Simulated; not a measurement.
## Which starts lead to the lowest Hf2Pd2Se2Br2O3 cell?

The calculation used DFT PBE, scalar-relativistic, plane waves, PAW. Each cell gets a short relaxation within its symmetry: 420 eV, a coarse mesh through Γ, smearing of 0.15 eV, at most 16 steps to 0.08 eV/Å and 0.8 GPa. No spin polarisation. Energies are free energies per atom, good to about 0.1 eV/atom between metallic cells, end volumes are rough, and groups of ends are read at 0.1 Å.

The candidates are cells proposed by chemical analogy and random cells on Wyckoff sites, with guessed sizes.

```
 #                    made from                                             sites  V start (Å³/atom)
 1  proposed by analogy (P-4m2)          Hf 2g; Pd 2g; Se 2f; Br 2g; O 1d, 1a, 1b               19.2
 2        random sites (P6/mmm)              Hf 2e; Pd 1b, 1a; Se 2d; Br 2c; O 3f               22.4
 3        random sites (P4/mmm)              Hf 2e; Pd 2g; Se 2g; Br 2f; O 2h, 1d               24.1
 4        random sites (P6/mmm)              Hf 2d; Pd 2c; Se 2e; Br 1a, 1b; O 3g               22.9
 5        random sites (P6/mmm)              Hf 2c; Pd 2e; Se 2d; Br 1b, 1a; O 3f               24.4
 6          random sites (Cmmm)          Hf 4h; Pd 4g; Se 2a, 2b; Br 4f; O 4e, 2d               21.2
 7        random sites (P6/mmm)              Hf 1b, 1a; Pd 2d; Se 2c; Br 2e; O 3g               19.4
 8          random sites (Cmmm)          Hf 4e; Pd 4l; Se 4h; Br 2b, 2a; O 4k, 2c               22.0
 9         random sites (P-6m2)      Hf 1f, 1d; Pd 2h; Se 1e, 1c; Br 2g; O 2i, 1b               24.2
10          random sites (C2/m)              Hf 4g; Pd 4h; Se 4e; Br 4g; O 4f, 2a               19.4
11          random sites (R-3m)              Hf 3a, 3b; Pd 6c; Se 6c; Br 6c; O 9d               23.1
12        random sites (P4/mmm)          Hf 2f; Pd 2h; Se 1d, 1b; Br 2e; O 2g, 1a               21.0
13        random sites (P6/mmm)              Hf 2c; Pd 2e; Se 1a, 1b; Br 2d; O 3g               21.9
14         random sites (P-3m1)              Hf 2d; Pd 2c; Se 1a, 1b; Br 2d; O 3e               22.4
15          random sites (P4mm)      Hf 2c; Pd 2c; Se 1b, 1b; Br 2c; O 1b, 1a, 1b               22.1
16          random sites (C2/m)              Hf 4i; Pd 4i; Se 4e; Br 4i; O 2b, 4f               20.1
17           random sites (P-1)      Hf 2i; Pd 1h, 1f; Se 2i; Br 1g, 1b; O 2i, 1a               24.8
18        random sites (P4/mmm)              Hf 2g; Pd 2f; Se 2h; Br 2h; O 2h, 1d               21.2
19   proposed by analogy (Immm)              Hf 4i; Pd 4i; Se 4j; Br 4i; O 4j, 2a               19.2
20          random sites (Fmm2)              Hf 8b; Pd 8c; Se 8b; Br 8c; O 8d, 4a               19.3
21         random sites (P-3m1)              Hf 2d; Pd 2d; Se 2d; Br 1b, 1a; O 3e               20.4
22          random sites (R-3m)              Hf 6c; Pd 6c; Se 6c; Br 6c; O 3b, 6c               21.8
23         random sites (P-62m)              Hf 2e; Pd 1a, 1b; Se 2c; Br 2d; O 3f               22.2
24  proposed by analogy (P-3m1)              Hf 2d; Pd 2c; Se 2d; Br 2d; O 2d, 1a               17.9
25          random sites (P4mm)      Hf 2c; Pd 2c; Se 1a, 1a; Br 1b, 1a; O 2c, 1a               22.3
26  proposed by analogy (P-4m2)          Hf 2g; Pd 2g; Se 2g; Br 2f; O 1d, 1a, 1b               19.2
27          random sites (P6mm)              Hf 2b; Pd 2b; Se 2b; Br 1a, 1a; O 3c               24.4
28           random sites (P-1)  Hf 2i; Pd 1c, 1e; Se 1d, 1a; Br 2i; O 1h, 1g, 1f               19.9
29          random sites (C2/m)          Hf 4h; Pd 4i; Se 4e; Br 2d, 2a; O 4f, 2b               19.2
30            random sites (P2)  Hf 1b, 1b; Pd 1d, 1d; Se 1d, 1c; Br 2e; O 1a, 2e               21.8
```

Question: Which candidates end lowest after the short relaxation, and how do the others rank?

Answer: The lowest end has space group P-3m1 (No. 164) and 19.0 Å³/atom; only candidate 24 reaches it. The lowest start before relaxing, candidate 24, is that one. 1 other end lies within 0.1 eV/atom of it, so the top isn't resolved yet.

```
 #  E start (eV/atom)  E end (eV/atom)  end group  V end (Å³/atom)       finished  same end as
24               0.09             0.00      P-3m1             19.0            yes            -
19               0.28             0.06       Immm             22.7            yes            -
26               0.40             0.23      P-4m2             20.6  stopped early            -
27               3.55             0.33       P6mm             22.1            yes            -
17               3.32             0.35        P-1             19.2  stopped early            -
 1               0.49             0.41      P-4m2             21.3            yes            -
14               1.38             0.42      P-3m1             22.5            yes            -
29               2.11             0.58       C2/m             19.2  stopped early            -
20               1.93             0.62       Fmm2             18.8  stopped early            -
15               4.08             0.69       P4mm             19.3  stopped early            -
28               4.30             0.70        P-1             18.3  stopped early            -
22               4.63             0.77       R-3m             20.0  stopped early            -
30               9.13             0.79         P2             19.7  stopped early            -
 5               1.82             0.86     P6/mmm             31.9            yes            -
10               3.45             0.91       C2/m             23.8  stopped early            -
16               2.65             0.93       C2/m             23.0  stopped early            -
11               3.01             0.95       R-3m             16.2  stopped early            -
25               4.91             0.97       P4mm             21.0  stopped early            -
 3               5.16             0.98     P4/mmm             20.0            yes            -
 4               2.28             1.03     P6/mmm             36.3            yes            -
 6               4.15             1.17       Cmmm             23.6            yes            -
 9               2.54             1.41      P-6m2             22.1            yes            -
12               2.17             1.57     P4/mmm             19.2            yes            -
18              11.96             1.58     P4/mmm             18.7  stopped early            -
21               1.92             1.61      P-3m1             21.6            yes            -
 8               2.50             1.74       Cmmm             20.6  stopped early            -
 7               3.69             1.80     P6/mmm             32.0            yes            -
23               3.12             2.09      P-62m             29.4            yes            -
13               3.17             2.69     P6/mmm             29.3            yes            -
 2               3.82             2.83     P6/mmm             33.7            yes            -
```

Energies count from the lowest end; groups are read at 0.1 Å. Cells stopped early, at the step cap or the time limit, are upper bounds. Ends are matched loosely, so a merged end can be a slightly distorted copy, and ends listed apart can be strained forms of one structure.

No dispersion correction is applied, so the spacing and binding between layers, chains or molecules are poorly described (P-3m1, P-4m2), and this can change margins and order among such cells. Spin–orbit coupling, which can matter for Hf, is left out. The runs shown took about 57 CPU minutes on Intel(R) Xeon(R) 6975P-C (Granite Rapids), a shared host. Some types were kept out of the candidates beforehand, so the set may lack a known form.
